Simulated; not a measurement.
Relaxing NbTe₃

Computed with DFT PBE, scalar-relativistic, plane waves, PAW. Cutoff 420 eV, Γ-centred k mesh, Gaussian smearing, no spin polarisation in the final step.

The start puts NbTe₃ on the Ni3Sn (D0_19) structure type (P6_3/mmc, No. 194), with Nb in place of Sn, Te in place of Ni, at a guessed volume.

```yaml
crystal:
  lattice:
    - [6.94037, 0.00000, 0.00000]
    - [-3.47019, 6.01054, 0.00000]
    - [0.00000, 0.00000, 5.57072]
  atoms:
    - { symbol: Nb, position: [0.33333, 0.66667, 0.25000] }
    - { symbol: Nb, position: [0.66667, 0.33333, 0.75000] }
    - { symbol: Te, position: [0.83300, 0.66600, 0.25000] }
    - { symbol: Te, position: [0.16700, 0.83300, 0.75000] }
    - { symbol: Te, position: [0.33400, 0.16700, 0.25000] }
    - { symbol: Te, position: [0.16700, 0.33400, 0.75000] }
    - { symbol: Te, position: [0.83300, 0.16700, 0.25000] }
    - { symbol: Te, position: [0.66600, 0.83300, 0.75000] }
```

Cell and atoms relax at zero pressure; the relaxation can't lower the symmetry of the start. After a coarse first stage the cell is made exact in the group found at 0.06 Å.

Energies over the elements count from the elements' standard structures at the same level, with no empirical corrections.

Question: Which crystal results?

Answer: It keeps P6_3/mmc (No. 194), but not the shape of the type it started on. Conventional cell: a = 9.906 Å, c = 3.430 Å. Nb has 6 Te at 2.77 Å and 2 Nb at 3.43 Å; Te has 2 Nb at 2.77 Å.

```
Nb Te
1.0
     9.90581    0.00000    0.00000
    -4.95290    8.57868    0.00000
     0.00000    0.00000    3.43033
Nb Te
2 6
Cartesian
  0.0000 5.7191 0.8576
  4.9529 2.8596 2.5727
  4.9529 5.0399 0.8576
  -1.8882 6.8093 2.5727
  3.0647 1.7694 0.8576
  0.0000 3.5388 2.5727
  6.8411 1.7694 0.8576
  1.8882 6.8093 2.5727
```

Question: What are its volume, energy, density and gap?

Answer: The volume per atom is 36.4 Å³, the density is 5.4 g/cm³ and the energy over the elements is -0.20 eV/atom. The gap on the 6×6×12 mesh is 0 eV (a metal).

The final run used a 6×6×12 mesh on its 8-atom cell and 0.10 eV smearing. The k mesh leaves about 4 meV/atom of noise in metals. Weakly bound directions are ill-defined at this level, which has no dispersion term. Spin–orbit coupling is left out. Symmetry constrained the relaxation, so the result can be a saddle point.

Cost: 4 runs of about 17 core-minutes in all, on AMD EPYC 7R43 (Zen 3) (shared hosts).